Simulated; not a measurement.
This input for ThCr2Si2-type SrCo2P2 was spoiled on purpose:

```yaml
crystal:
  lattice:
    - [-1.8931438508, 1.8931438508, 5.7383651172]
    - [1.8931438508, -1.8931438508, 5.7383651172]
    - [1.8931438508, 1.8931438508, -5.7383651172]
  atoms:
    - { symbol: Sr, position: [0.0, 0.0, 0.0] }
    - { symbol: Co, position: [0.75, 0.25, 0.5], spin: 1.5 }
    - { symbol: Co, position: [0.25, 0.75, 0.5], spin: 1.5 }
    - { symbol: P, position: [0.3464183107, 0.3464183107, 0.0] }
    - { symbol: P, position: [0.6535816893, 0.6535816893, 0.0] }
basis:
  ecutwfc: 500
  ecutrho_ratio: 4
kpoints:
  mp_grid: { grid: [10, 10, 10] }
hamiltonian:
  xc: r2scan
  hubbard: { sites: [{ species: Co, l: d, u_eff: -5.0 }] }
scf:
  occupations: { method: gaussian, width: 0.05 }
  max_iter: 100
output:
  forces: true
  stress: true
magnetization:
  spin_polarized: true
```

Launched as:
```sh
dft run input.yaml --threads 4 --pin off --max-ram 7168MiB --backend cpu --events-out ev --progress --plain --runs-dir out
```

Q: What is wrong with it?

A: A negative U, which rewards fractional, paired occupations and so kills the moment. Against the sound input: hamiltonian.hubbard: {"sites": [{"species": "Co", "l": "d", "u_eff": -5.0}]} (the cap on iterations is only a precaution).

What the program printed:

```
SCF iter   1: F=—  HF=-15351.017683 eV  |F-HF|=—  |Δ(HF+E_count)|=         —  Δρ=1.90e-1 (↑1.90e-1 ↓3.02e-2)  dr2=2.66e1  dr2_τ=2.91e-1  dr2_m=6.22e0  M=0.227 μB ∫|m|=0.395 μB
SCF iter   2: F=—  HF=-15349.602256 eV  |F-HF|=—  |Δ(HF+E_count)|=    1.42e0  Δρ=1.09e-1 (↑1.90e-2 ↓1.09e-1)  dr2=7.41e0  dr2_τ=2.24e-1  dr2_m=2.23e0  M=0.510 μB ∫|m|=0.554 μB  κ⁻¹=1.0e0(r=1)
SCF iter   3: F=—  HF=-15348.612554 eV  |F-HF|=—  |Δ(HF+E_count)|=   9.90e-1  Δρ=4.66e-2 (↑4.66e-2 ↓2.82e-2)  dr2=6.36e-1  dr2_τ=5.96e-2  dr2_m=9.61e-1  M=0.570 μB ∫|m|=0.637 μB  κ⁻¹=4.0e-4(r=2)
SCF iter   4: F=—  HF=-15348.772630 eV  |F-HF|=—  |Δ(HF+E_count)|=   1.60e-1  Δρ=4.69e-2 (↑9.69e-3 ↓4.69e-2)  dr2=1.09e0  dr2_τ=2.66e-2  dr2_m=5.41e-1  M=0.545 μB ∫|m|=0.598 μB  κ⁻¹=1.2e-4(r=3)
SCF iter   5: F=—  HF=-15348.729345 eV  |F-HF|=—  |Δ(HF+E_count)|=   4.33e-2  Δρ=2.71e-2 (↑1.21e-2 ↓2.71e-2)  dr2=2.01e-1  dr2_τ=1.81e-2  dr2_m=2.83e-1  M=0.550 μB ∫|m|=0.594 μB  κ⁻¹=1.4e-5(r=4)
SCF iter   6: F=—  HF=-15348.675761 eV  |F-HF|=—  |Δ(HF+E_count)|=   5.36e-2  Δρ=2.07e-2 (↑2.07e-2 ↓1.04e-2)  dr2=6.52e-2  dr2_τ=7.50e-3  dr2_m=1.79e-1  M=0.507 μB ∫|m|=0.553 μB  κ⁻¹=1.8e-6(r=5)
SCF iter   7: F=—  HF=-15348.702285 eV  |F-HF|=—  |Δ(HF+E_count)|=   2.65e-2  Δρ=2.23e-2 (↑2.23e-2 ↓4.05e-3)  dr2=2.41e-1  dr2_τ=7.30e-3  dr2_m=1.22e-1  M=0.459 μB ∫|m|=0.506 μB
Mixer restart at iter 7: flushing history
...
SCF iter  26: F=-15348.686609 eV  HF=-15348.686609 eV  |F-HF|=2.82e-8  |Δ(HF+E_count)|=   5.47e-7  Δρ=3.30e-6 (↑3.17e-6 ↓3.30e-6)  dr2=4.94e-9  dr2_τ=1.12e-10  dr2_m=6.82e-9  M=0.007 μB ∫|m|=0.008 μB  κ⁻¹=1.8e-5(r=8)
SCF iter  27: F=-15348.686609 eV  HF=-15348.686609 eV  |F-HF|=3.97e-9  |Δ(HF+E_count)|=   2.03e-7  Δρ=9.39e-7 (↑9.39e-7 ↓7.23e-7)  dr2=1.70e-9  dr2_τ=1.66e-11  dr2_m=1.96e-10  M=0.003 μB ∫|m|=0.003 μB  κ⁻¹=9.6e-6(r=8)
SCF iter  28: F=-15348.686609 eV  HF=-15348.686609 eV  |F-HF|=3.89e-10  |Δ(HF+E_count)|=   2.76e-8  Δρ=1.43e-6 (↑8.32e-7 ↓1.43e-6)  dr2=7.59e-10  dr2_τ=1.58e-11  dr2_m=8.09e-10  M=0.001 μB ∫|m|=0.001 μB  κ⁻¹=4.0e-5(r=8)
SCF iter  29: F=-15348.686609 eV  HF=-15348.686609 eV  |F-HF|=2.67e-10  |Δ(HF+E_count)|=   2.05e-9  Δρ=3.07e-7 (↑2.70e-7 ↓3.07e-7)  dr2=2.49e-10  dr2_τ=4.65e-12  dr2_m=3.40e-12  M= 0.000 μB ∫|m|=0.000 μB
```

```
SCF 1 converged in 29 iterations: F = -15348.686609 eV  dr2 = 2.49e-10
SCF converged after 29 iterations
Magnetization: -0.0004 μB (26.9998 up, 27.0002 down)
Absolute magnetization: 0.0004 μB (∫|ρ↑−ρ↓|, with the PAW one-centre terms)
Per-site moments (μB) at R_I (Å): [(-0.00001, 1.32224), (-0.00020, 0.90454), (-0.00020, 0.90454), (0.00000, 0.90454), (0.00000, 0.90454)]
Free energy (F): -15348.686609 eV
E sigma→0 (E₀):  -15348.680856 eV
Entropy (-TS):   -0.011505 eV (-2.301 meV/atom)
Fermi energy:    12.769531 eV
--- Forces (eV/Å), atoms counted from 1 ---
  atom   1  Sr     0.00000000     0.00000000     0.00000000
  atom   2  Co     0.00000000     0.00000000     0.00000000
  atom   3  Co     0.00000000     0.00000000     0.00000000
  atom   4  P      0.00000000     0.00000000     0.61627104
  atom   5  P      0.00000000     0.00000000    -0.61627104
--- Stress (GPa, compression-positive) ---
        0.435961       0.000000       0.000000
        0.000000       0.435961       0.000000
        0.000000       0.000000       4.154592
  P = ⅓ Tr σ = 1.6755 GPa (16.755 kbar)
```

The run converged all the same; its warnings (seeded moment not kept) point to the fault. Cost: 80 s on 4 threads of Arm Neoverse V1, on a shared host, peak memory 1.2 GiB. The run before the change (r²SCAN, 500 eV, 10×10×10 mesh) gave:

| run | P (GPa) | gap on the mesh (eV) | cell moment (μB) | largest force component (eV/Å) |
| --- | --- | --- | --- | --- |
| sound | 0.0 | metal | 1.03 | 0.001 |
| spoiled | 1.7 | metal | 0.00 | 0.616 |

The two runs also differ in their start: the sound one had the moments 0.00, 0.60, 0.60, 0.00, 0.00 μB typed, and went on from the state of an earlier run.

The start was a prototype's sites filled with these elements; the Crystallography Open Database holds the compound in this structure.

Of that run: The run wasn't fully tested for a lower electronic state.
